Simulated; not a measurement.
Cu Kα1 powder pattern (kinematic, no thermal factors).
2θ (°) (relative intensity): 19.34 (100), 38.66 (1), 39.94 (13), 43.58 (25), 49.17 (27), 56.29 (10), 64.66 (15), 69.97 (13), 73.38 (11), 74.17 (4), 83.73 (2), 84.45 (1), 84.88 (5), 86.16 (2)

The pattern is computed from a structure relaxed with DFT PBE+D3(BJ), scalar-relativistic, plane waves, PAW. No spin polarisation. Its elements are O, Si.

**Question.** Give the structure.

**Answer.** SiO₂.
Space group P6_3mc (No. 186). a = 2.687 Å, b = 2.687 Å, c = 9.170 Å, α = 90.00°, β = 90.00°, γ = 120.00°
| atom | site | symmetry | x | y | z |
| --- | --- | --- | --- | --- | --- |
| Si | 2b | 3m. | 0.6667 | 0.3333 | 0.1042 |
| O | 2b | 3m. | 0.3333 | 0.6667 | 0.2041 |
| O | 2a | 3m. | 0.0000 | 0.0000 | 0.0045 |

A pattern alone doesn't exclude other cells with like lines; this is the one computed.

The cell was found from a structure generator's guess, not taken from experiment.

Wall times with 6 atoms in the input, where recorded: PBE+D3(BJ) cell relaxation, 29 s; PBE+D3(BJ) single point, 55 s. They ran on one thread of AMD EPYC 9R45 (Zen 5). This isn't a like-for-like benchmark. The hosts were shared with other jobs. The program was a development build.
